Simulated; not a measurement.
## B2SbN (ordering on zincblende) by several functionals

All numbers come from an electronic-structure code. The cell comes from a prototype generator: it can be a known phase or a hypothetical one. No magnetic order is allowed.

The cell is an ordered 8-atom cell of B2SbN on the zincblende lattice (Cm); cell and atoms were relaxed with r2SCAN. Around N lie 4 B at 1.58–1.82 Å; around Sb lie 4 B at 2.18–2.29 Å and 5 Sb at 3.05–3.23 Å; around N lie 2 B at 1.54–1.64 Å; around Sb lie 4 B at 2.20–2.25 Å and 5 Sb at 3.05–3.23 Å; around B lie 2 N at 1.82 Å and 2 Sb at 2.20–2.29 Å; around B lie 2 N at 1.64–1.68 Å and 2 Sb at 2.20 Å; around B lie 1 N at 1.58 Å and 1 Sb at 2.25 Å; around B lie 1 N at 1.54 Å and 3 Sb at 2.18–2.22 Å.

Space group Cm (No. 8). a = 10.238 Å, b = 3.211 Å, c = 5.601 Å, α = 90.00°, β = 99.64°, γ = 90.00°
```csv
atom,site,symmetry,x,y,z
N,2a,m,0.4925,0.5000,0.9546
Sb,2a,m,0.0044,0.5000,0.5024
N,2a,m,0.2555,0.0000,0.7737
Sb,2a,m,0.2445,0.5000,0.2448
B,2a,m,0.0307,0.5000,0.1043
B,2a,m,0.0929,0.0000,0.7451
B,2a,m,0.3365,0.5000,0.9065
B,2a,m,0.2930,0.0000,0.5186
```

Gaps on the r2SCAN cell, each the least over its mesh and the special points:
```
  level  k mesh             gap (eV)  kind  edges  least direct gap (eV)        rough cost
    PBE   8×8×6  none (overlap 0.52)     –      –                      –  110 core-seconds
PBE+SOC   8×8×6  none (overlap 0.53)     –      –                      –    8 core-minutes
 r2SCAN   8×8×6  none (overlap 0.57)     –      –                      –  2.7 core-minutes
```
All runs use a smearing of 0.02 eV.
Wave cutoffs: 420 eV, 500 eV (r2SCAN).
Points off the special ones are mesh points or PBE's searched band edges, reused at the other levels.
Costs come from shared machines and give only the order; PBE's includes the band path. The runs had 4 threads of AMD EPYC (Zen 3), with other jobs on the host.

With r2SCAN the bands overlap by 0.57 eV (counted from 1, band 26 peaks at Γ–M₂ (0.40 of the way from Γ) and band 27 bottoms out at C₂–Y₂ (0.80 of the way from C₂)): no gap. With PBE+SOC the bands overlap by 0.53 eV (counted from 1, band 52 peaks at Γ–M₂ (0.40 of the way from Γ) and band 53 bottoms out at C₂–Y₂ (0.80 of the way from C₂)): no gap.

No level opens a gap, but no hybrid is among them, and semilocal functionals can close a real gap.

Only the levels marked +SOC include spin-orbit coupling.

Where bands overlap the cell is a metal at that level, and these k meshes limit energies, forces and stress.
